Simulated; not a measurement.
# Formation energy of CrO3 in the ReO3-type structure

Computed with an electronic-structure code (plane waves, PAW, 420 eV cutoff): PBEsol, scalar-relativistic, no spin polarisation, Γ-centred 8×8×8 mesh, 0.05 eV Gaussian smearing. The datasets are the program's generated set soft_2.

The start was a prototype's sites filled with these elements. The Crystallography Open Database lists the compound in space group Ama2, so this is a trial structure. The ideal cubic cell shuts out tilts of the octahedra, which such structures often take.

It takes space group Pm-3m (No. 221, cubic). The conventional cell has a = 3.571 Å, b = 3.571 Å, c = 3.571 Å, α = 90.00°, β = 90.00°, γ = 90.00°. Cr (site symmetry m-3m) has 6 O at 1.79 Å as nearest neighbours. O (site symmetry 4/mmm) is surrounded by 2 Cr at 1.79 Å. (Neighbours are counted to 15 % beyond the shortest distance.)

The elements were computed in their standard states (gases as isolated molecules) with the same datasets, cutoff and functional. Total energies depend on the potentials used, so only differences within one code and one set of settings carry meaning.

Energy of the relaxed cell (4 atoms, smearing extrapolated to zero): -5029.323 eV. Elements, in eV/atom: Cr -3349.195, O -558.283.

Problem. What is the formation energy?

Solution. [-5029.323 − (1 × -3349.195 + 3 × -558.283)] / 4 = -1.32 eV/atom, or -127 kJ per mole of atoms.

The value is for 0 K, without zero-point energy and without any correction for the binding of gas molecules. Uncorrected semilocal values for oxides, chalcogenides and halides often miss by tenths of an eV an atom. A negative value shows stability against the elements alone, not against other compounds or structures.

Spin polarisation wasn't allowed in this run, so with an open shell this may not be the ground state.

The PBEsol single point behind this (4 atoms in its input) took 2.1 s (wall time) on 4 threads (processor not recorded). Command: `dft run input.yaml --threads 4 --pin off --max-ram 4096MiB --backend cpu --events-out ev --progress --plain --runs-dir out`. The program was a development build.
